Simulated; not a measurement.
Level of theory: DFT PBE, scalar-relativistic, plane waves, PAW, and for the lanthanide a 4f-in-core norm-conserving potential. Settings: cutoff 660 eV, Γ-centred meshes spaced at most about 0.3 Å⁻¹, and about 0.25 Å⁻¹ or finer for metals (2π included), Gaussian smearing. No spin polarisation.

All energies are static (0 K, no zero-point motion).

Question: Which of these relaxed structures of PrBi3H is the lowest in energy?
1.

```
CELL_PARAMETERS angstrom
5.04204 0.00000 0.00000
0.00000 5.04204 0.00000
0.00000 0.00000 5.04204
ATOMIC_POSITIONS crystal
Pr 0.50000 0.50000 0.50000
Bi 0.50000 0.00000 0.00000
Bi 0.00000 0.50000 0.00000
Bi 0.00000 0.00000 0.50000
H 0.00000 0.00000 0.00000
```

2.

```
CELL_PARAMETERS angstrom
6.74074 0.00000 0.00000
-3.37037 5.83766 0.00000
0.00000 0.00000 4.19048
ATOMIC_POSITIONS crystal
Pr 0.00000 0.00000 0.50000
Bi 0.50000 0.00000 0.50000
Bi 0.00000 0.50000 0.50000
Bi 0.50000 0.50000 0.50000
H 0.00000 0.00000 0.00000
```

Answer: 1. The other, cell 2, lies 107 meV/atom higher. Forms: cell 1 antiperovskite type, Pm-3m; cell 2 P6/mmm. Counting Bi or Pr atoms around H (for each partner element, those within 1.25 times its shortest distance or 1.15 times the sum of covalent radii, where it is the nearest in units of that sum or under 1.3): cell 1 has H 6; cell 2 has H 2. Both come from invented guesses.

Spin–orbit coupling, which can matter for Bi, is left out. With hydrogen, zero-point motion can shift such differences by 10 meV/atom or more. Cells relaxed within their symmetry can be saddle points. Some types were kept out of the candidates beforehand, so the set may lack a known form.

The lanthanide is trivalent by construction, without f bands, f moments or other valences.
